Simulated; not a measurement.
A generator proposed this cell of Nb3Ag.

```yaml
crystal:
  lattice:
    - [0.00000, 3.50523, 3.50523]
    - [3.50523, 0.00000, 3.50523]
    - [3.50523, 3.50523, 0.00000]
  atoms:
    - { symbol: Nb, position: [0.00000, 0.00000, 0.00000] }
    - { symbol: Nb, position: [0.25000, 0.25000, 0.25000] }
    - { symbol: Nb, position: [0.75000, 0.75000, 0.75000] }
    - { symbol: Ag, position: [0.50000, 0.50000, 0.50000] }
```

The calculation used DFT PBE, scalar-relativistic, plane waves, PAW. Cutoff 420 eV; k points 4×4×4 on the computed 4-atom cell (Γ-centred); Gaussian smearing, width 0.10 eV; no spin polarisation.

Energies over the elements count from the elements' standard structures at the same level, with no fitted energy shifts.

Q: Estimate its pressure, forces and energy as it stands.

A: The pressure is -18.8 GPa (it wants to contract), the largest force is 0.00 eV/Å (symmetry fixes the atoms), and the energy is +0.54 eV/atom against the elements. The shortest distance is 3.04 Å.

Q: How much does it gain on relaxing, and where does it end?

A: Relaxing gains about 0.26 eV/atom (the start's value is from the coarse mesh, so the gain is rough) in 9 ionic steps and ends at +0.28 eV/atom on the finer mesh. The symmetry stays Fm-3m (No. 225). The end has the BiF3 (D0_3) type. The volume per atom shrinks by 16.1 %, from 21.5 to 18.1 Å³. The shortest distance goes from 3.04 Å (Nb–Ag and Nb–Nb) to 2.86 Å (Nb–Ag and Nb–Nb). Conventional cell: a = 6.612 Å. Nb on a site of symmetry m-3m is surrounded by 8 Nb at 2.86 Å and 6 Ag at 3.31 Å; Nb on a site of symmetry -43m has 4 Ag at 2.86 Å, 4 Nb at 2.86 Å and 6 Nb at 3.31 Å; around Ag lie 8 Nb at 2.86 Å and 6 Nb at 3.31 Å.

The last run used a 12×12×12 mesh for its 4-atom cell and Gaussian smearing of 0.10 eV. The relaxation can't lower the symmetry of the start. Symmetry constrained the relaxation, so the result can be a saddle point. Another cell of Nb3Ag relaxed alike, in P4/mmm, lies 69 meV/atom lower, so this cell isn't the stable form at this level.

Wall times with 4 atoms in the input, where recorded: PBE single point (2 runs), 1.2 to 4.7 s each; PBE cell relaxation (3 runs), 6.7 to 85 s each. They ran on one thread of Arm Neoverse V2. Launch command: `dft run input.yaml --threads 1 --pin off --max-ram 2560MiB --backend cpu --events-out ev --progress --plain --runs-dir out`. Each time covers all that its run computed. The hosts were shared with other jobs. The program was a development build.
